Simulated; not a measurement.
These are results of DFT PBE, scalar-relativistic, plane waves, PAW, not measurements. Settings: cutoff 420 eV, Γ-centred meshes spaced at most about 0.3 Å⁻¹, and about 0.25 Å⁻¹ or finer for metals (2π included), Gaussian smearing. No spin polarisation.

Formation energies are uncorrected and refer to the elements' standard structures at the same level.

Temperature and zero-point effects are left out. The k mesh leaves some 4 meV/atom of noise in the energy of each metallic cell. Spin–orbit coupling, which can matter for Sb, is left out. The zero gap of In4SbAs3 P-43m, InAs F-43m, InSb F-43m may come from the functional, which often closes small gaps. The reference form of As is held partly by dispersion forces, which this level lacks.

The competitors are the elements and 9 reference phases of this chemical system (from databases or known types, among them In2Sb, In2SbAs, In3As, In3Sb, In5Sb3, InAs, InSb, InSb3), relaxed at the same level; other known phases may be missing.

Question: Propose a crystal containing In, Sb and As that lies within 0.1 eV/atom of the hull of database phases or under it, and is metallic.

Answer: In4SbAs3, space group P-43m (No. 215), at -0.198 eV/atom against the elements, with no gap on its mesh. In is surrounded by 3 As at 2.70 Å and 1 Sb at 2.82 Å; Sb has 4 In at 2.82 Å; As has 4 In at 2.70 Å.

```yaml
crystal:
  lattice:
    - [6.30234, 0.00000, 0.00000]
    - [0.00000, 6.30234, 0.00000]
    - [0.00000, 0.00000, 6.30234]
  atoms:
    - { symbol: In, position: [0.24210, 0.75789, 0.24210] }
    - { symbol: In, position: [0.24210, 0.24210, 0.75789] }
    - { symbol: In, position: [0.75789, 0.75789, 0.75789] }
    - { symbol: In, position: [0.75789, 0.24210, 0.24210] }
    - { symbol: Sb, position: [0.50000, 0.50000, 0.50000] }
    - { symbol: As, position: [0.50000, 0.00000, 0.00000] }
    - { symbol: As, position: [0.00000, 0.00000, 0.50000] }
    - { symbol: As, position: [0.00000, 0.50000, 0.00000] }
```

The lowest competing mixture:

| phase | space group | source | share of atoms | ΔE_f (eV/atom) |
| --- | --- | --- | --- | --- |
| InAs | F-43m (No. 216) | Materials Project | 0.7500 | -0.244 |
| InSb | F-43m (No. 216) | COD | 0.2500 | -0.128 |

The candidate lies 17 meV/atom above it. The candidate matches no cell in the subsets of the Crystallography Open Database and the Materials Project at hand. Such a margin is small enough for a metastable phase. Checks: no imaginary mode at Γ (other wave vectors untested). Other answers may fit too; this one was computed.
